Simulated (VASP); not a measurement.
**From an unnamed-code input to VASP: InAs (strained zincblende)**

Unnamed-code input

```yaml
crystal:
  lattice:
    - [-0.0757538446, 2.9788366632, 2.9788366632]
    - [2.9788366632, -0.0757538446, 2.9788366632]
    - [2.9788366632, 2.9788366632, -0.0757538446]
  atoms:
    - { symbol: In, position: [-0.0023626031, -0.0023626031, -0.0023626031] }
    - { symbol: As, position: [0.2523626031, 0.2523626031, 0.2523626031] }
kpoints:
  mp_grid: { grid: [8, 8, 8] }
  band_path:
    path:
      - [0.0, 0.0, 0.0]
      - [-0.5, -0.5, 0.0]
      - [-0.375, -0.375, 0.25]
      - [-0.375, 0.0, 0.375]
      - [0.0, 0.0, 0.5]
      - [-0.5, -0.25, 0.25]
    npoints: 1
hamiltonian:
  xc: r2scan
scf:
  occupations: { method: fixed }
  n_extra_bands: 4
output:
  forces: true
  stress: true
  eigenvalues: true
  write_density: true
  write_potential: true
  elf: true
  volumetric_format: npy
```

Q: Write VASP inputs for this cell and level of theory.

A: 

INCAR

```
LASPH = .TRUE.
METAGGA = R2SCAN
NBANDS = 16
SIGMA = 0.01
LCHARG = .FALSE.
EDIFF = 1E-7
PREC = Accurate
ENCUT = 520
LREAL = .FALSE.
ALGO = Normal
NELM = 120
LWAVE = .FALSE.
IBRION = -1
NSW = 0
ISIF = 2
ISMEAR = 0
```

KPOINTS

```
KPOINTS created by Atomic Simulation Environment
0
Gamma
8 8 8
0 0 0
```

KPOINTS_OPT

```
special points
6
Reciprocal
0.0000000000 0.0000000000 0.0000000000 1
-0.5000000000 -0.5000000000 0.0000000000 1
-0.3750000000 -0.3750000000 0.2500000000 1
-0.3750000000 0.0000000000 0.3750000000 1
0.0000000000 0.0000000000 0.5000000000 1
-0.5000000000 -0.2500000000 0.2500000000 1
```

POSCAR

```
In As
 1.0000000000000000
    -0.0757538446000000    2.9788366632000001    2.9788366632000001
     2.9788366632000001   -0.0757538446000000    2.9788366632000001
     2.9788366632000001    2.9788366632000001   -0.0757538446000000
 In  As
   1   1
Cartesian
 -0.0138966410838636 -0.0138966410838636 -0.0138966410838636
  1.4843765115338641  1.4843765115338641  1.4843765115338639
```

VASP ran with the recommended PBE PAW datasets (18 valence electrons in the cell). Other inputs would serve too.

```json
{"": "gap between bands v and c", "unnamed code": "0.18 eV", "VASP": "0.18 eV"}
{"": "least direct gap", "unnamed code": "0.18 eV", "VASP": "0.18 eV"}
{"": "pressure", "unnamed code": "2.4 GPa", "VASP": "2.4 GPa"}
```

The two codes use different PAW datasets and cutoffs. VASP's cell holds 18 valence electrons and the unnamed code's 28. The unnamed code's stress includes a Pulay correction; VASP's doesn't.

The r2SCAN single point behind this (2 atoms in its input) took 70 s on one MPI rank of Intel Xeon 6975P-C. Command: `mpirun -np 1 vasp_std`. The host was shared with other jobs.
